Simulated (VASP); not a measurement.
# Si, electron localisation function: which settings are enough?

Si, Fd-3m (no. 227), 2 atoms in the cell. R2SCAN, electron localisation function; PAW potentials Si (PBE set). VASP 6.6.1.

Wanted: ELF midway between neighbours within 0.01; largest ELF farther than 0.7 Å from a nucleus within 0.02.

ELF midway between neighbours: taken midway between the nearest atoms of each pair of elements, bonded or not: Si-Si (2.36 Å). Largest ELF farther than 0.7 Å from a nucleus: the largest value farther than 0.7 Å from every nucleus, which can lie in a semicore shell.

POSCAR:
```
Si
1.0
    0.0000000000      2.7218511865      2.7218511865
    2.7218511865      0.0000000000      2.7218511865
    2.7218511865      2.7218511865      0.0000000000
Si
2
Direct
    0.5000000000      0.5000000000      0.5000000000
    0.7500000000      0.7500000000      0.7500000000
```

The series start from Cutoff ENCUT (eV): 500; k mesh: 6 × 6 × 6; PREC: Accurate; SCF threshold EDIFF (eV): 1e-6; LREAL: no. Each series keeps the choices made before it, and each single choice may use up half of a tolerance.

## Cutoff ENCUT (eV)

| Cutoff ENCUT (eV) | ELF midway between neighbours, largest deviation | Largest ELF farther than 0.7 Å from a nucleus | SCF iterations | Time (s) |
|---|---|---|---|---|
| 250 | 0.004 | 0.956 | 15 | 4.7 |
| 300 | 0.000 | 0.958 | 17 | 4.9 |
| 350 | 0.001 | 0.958 | 17 | 5.3 |
| 400 | 0.001 | 0.957 | 16 | 7.8 |
| 500 | 0.001 | 0.957 | 16 | 8.1 |
| 600 | 0.001 | 0.959 | 16 | 8.8 |
| 750 (reference) | 0.000 | 0.958 | 16 | 12 |

Chosen: 250, the loosest value from which every tighter one stays within half of the tolerance.

## k mesh

| k mesh | ELF midway between neighbours, largest deviation | Largest ELF farther than 0.7 Å from a nucleus | SCF iterations | Time (s) |
|---|---|---|---|---|
| 3 × 3 × 3 | 0.011 | 0.965 | 19 | 2.9 |
| 4 × 4 × 4 | 0.005 | 0.959 | 19 | 3.8 |
| 5 × 5 × 5 | 0.002 | 0.957 | 17 | 3.9 |
| 6 × 6 × 6 | 0.001 | 0.956 | 15 | 4.7 |
| 8 × 8 × 8 | 0.000 | 0.955 | 17 | 7.7 |
| 10 × 10 × 10 | 0.000 | 0.955 | 20 | 12 |
| 12 × 12 × 12 (reference) | 0.000 | 0.955 | 20 | 17 |

Chosen: 4 × 4 × 4.

## PREC

| PREC | ELF midway between neighbours, largest deviation | Largest ELF farther than 0.7 Å from a nucleus | SCF iterations | Time (s) |
|---|---|---|---|---|
| Normal | 0.004 | 0.962 | 19 | 4.2 |
| Accurate (reference) | 0.000 | 0.959 | 19 | 3.8 |

Chosen: Normal.

## SCF threshold EDIFF (eV)

| SCF threshold EDIFF (eV) | ELF midway between neighbours, largest deviation | Largest ELF farther than 0.7 Å from a nucleus | SCF iterations | Time (s) |
|---|---|---|---|---|
| 0.001 | 0.000 | 0.962 | 11 | 1.6 |
| 0.0001 | 0.000 | 0.962 | 11 | 2.0 |
| 1e-5 | 0.000 | 0.962 | 16 | 2.2 |
| 1e-6 | 0.000 | 0.962 | 19 | 4.2 |
| 1e-7 (reference) | 0.000 | 0.962 | 19 | 2.5 |

Chosen: 0.001.

## LREAL

| LREAL | ELF midway between neighbours, largest deviation | Largest ELF farther than 0.7 Å from a nucleus | SCF iterations | Time (s) |
|---|---|---|---|---|
| no | 0.000 | 0.962 | 11 | 1.6 |
| Auto | 0.000 | 0.962 | 11 | 1.7 |

Chosen: no; no other choice that stays within half of the tolerance saves 30 % of the time.

## All choices together

| Input | ELF midway between neighbours, largest deviation | Largest ELF farther than 0.7 Å from a nucleus | Time (s) |
|---|---|---|---|
| program defaults, k points 0.5 per Å apart (naive) | 0.006 | 0.962 | 1.2 |
| chosen settings | 0.005 | 0.962 | 1.6 |
| reference settings throughout | 0.000 | 0.957 | 48 |

The tolerance is met.

Values of the reference run: ELF midway between neighbours: 0.9564.

## The input

INCAR:
```
SYSTEM = Si
PREC = Normal ; ENCUT = 250
EDIFF = 0.001 ; ISMEAR = 0
SIGMA = 0.02 ; LASPH = .True.
LREAL = .False. ; ALGO = Normal
NELM = 120 ; LWAVE = .False.
LCHARG = .False. ; NBANDS = 11
METAGGA = R2SCAN ; LMIXTAU = .True.
LELF = .True. ; NPAR = 1
```

KPOINTS:
```
Automatic mesh
0
Gamma
  4 4 4
  0 0 0
```

Commands:
```
cat potpaw_PBE.64/Si/POTCAR > POTCAR
mpirun -np 2 vasp_std > vasp.out
```

The naive input happens to agree within the tolerance here, in 1.2 s.

The chosen input took VASP 6.6.1 1.6 s on 2 cores (Intel Xeon 6975P-C (Granite Rapids)), a shared host.

## An input that fails: ELF asked in a non-collinear run

It ends without the result that was asked for.

Changes against the starting input:
```
- NBANDS = 11
+ LNONCOLLINEAR = True
+ MAGMOM = 6*0
- vasp_std
+ vasp_ncl
```
